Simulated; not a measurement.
Trial structures of Nb2Te: starts and ends

Computed with DFT PBE, scalar-relativistic, plane waves, PAW. Settings: cutoff 420 eV, Γ-centred meshes spaced at most about 0.3 Å⁻¹, and about 0.25 Å⁻¹ or finer for metals (2π included), Gaussian smearing. No spin polarisation in the final relaxations.

Each guess was relaxed in cell and atoms at zero pressure, within the symmetry of its start. Temperature and zero-point effects are left out. Coordination counts Te atoms around Nb (those within 1.25 times the shortest such distance or 1.15 times the sum of covalent radii, 1.27 where that leaves under three).

```
guess    made from  start group  V start (Å³/atom)              end group  V end (Å³/atom)  coordination at the end  gap on mesh (eV)  E over the lowest end (meV/atom)
    1  random cell       P4/mmm               27.3                 P4/mmm             21.7                     Nb 4                 0                               111
    2  random cell        P-6m2               26.4                  P-6m2             21.0                     Nb 3                 0                                 0
    3  random cell       P6/mmm               24.4                 P6/mmm             21.6                     Nb 3                 0                               208
    4    Be2B type        Fm-3m               25.6  Fm-3m (anti-fluorite)             22.2                     Nb 4                 0                               145
    5  random cell       P6/mmm               24.2                      ?                ?                        ?                 ?                                 ?
    6   BaGa2 type       P6/mmm               26.2                 P6/mmm             20.5                     Nb 6                 0                               105
```

Guess 5 as it starts:

```cif
data_structure
_symmetry_space_group_name_H-M 'P6/mmm'
_symmetry_Int_Tables_number 191
_cell_length_a 3.3889
_cell_length_b 3.3889
_cell_length_c 7.2916
_cell_angle_alpha 90.000
_cell_angle_beta 90.000
_cell_angle_gamma 120.000
_cell_volume 72.52
loop_
_atom_site_label
_atom_site_type_symbol
_atom_site_symmetry_multiplicity
_atom_site_Wyckoff_symbol
_atom_site_fract_x
_atom_site_fract_y
_atom_site_fract_z
_atom_site_occupancy
Nb1 Nb 2 e 0.00000 0.00000 0.72121 1
Te1 Te 1 a 0.00000 0.00000 0.00000 1
```

Question: Fill in the missing row: what does this guess relax into, and where does it rank?

Answer: It ends in space group P6/mmm (No. 191), with a = 3.011 Å, c = 8.490 Å, 22.2 Å³/atom and no gap. It lies 0.47 eV/atom over the lowest end, above guess 3 and so the highest of the set. Counting Te atoms around Nb, this end has Nb 1 and the lowest (guess 2) has Nb 3. This end holds Te–Te nets (shortest 3.01 Å); in the lowest (guess 2) the shortest Te–Te distance is 3.25 Å, near bonding range too.

```cif
data_structure
_symmetry_space_group_name_H-M 'P 1'
_symmetry_Int_Tables_number 1
_cell_length_a 3.0110
_cell_length_b 3.0110
_cell_length_c 8.4903
_cell_angle_alpha 90.000
_cell_angle_beta 90.000
_cell_angle_gamma 120.000
_cell_volume 66.66
loop_
_atom_site_label
_atom_site_type_symbol
_atom_site_fract_x
_atom_site_fract_y
_atom_site_fract_z
_atom_site_occupancy
Nb1 Nb 0.00000 0.00000 0.66049 1
Nb2 Nb 0.00000 0.00000 0.33951 1
Te1 Te 0.00000 0.00000 0.00000 1
```

Energies over the elements count from the elements' standard structures at the same level, with no fitted energy shifts.

Question: Is the lowest end bound against the elements?

Answer: No: its formation energy is +0.43 eV/atom. A positive value: parting into the elements would lower its energy.

The k mesh leaves some 4 meV/atom of noise in the energy of each metallic cell. Spin–orbit coupling, which can matter for Te, is left out. A magnetic state wasn't ruled out in cells without spin, among them Fm-3m. The reference form of Te is held partly by dispersion forces, which this level lacks. Cells relaxed within their symmetry can be saddle points; a later kick test found a lower structure for Nb2Te P-6m2. A lower structure may well exist outside this small set. Some structure types and database cells were kept out of the candidates from the start, so a known form may be missing.

Timing: 6 of the runs behind this (PBE cell relaxation; inputs of 3 atoms) needed 31 s to 1.9 min of wall time each (median 85 s), on one thread of Intel Xeon at 2.7 GHz. Launch command: `dft run input.yaml --threads 1 --pin off --max-ram 2560MiB --backend cpu --events-out ev --progress --plain --runs-dir out`. The hosts were shared, and the program was a development build.
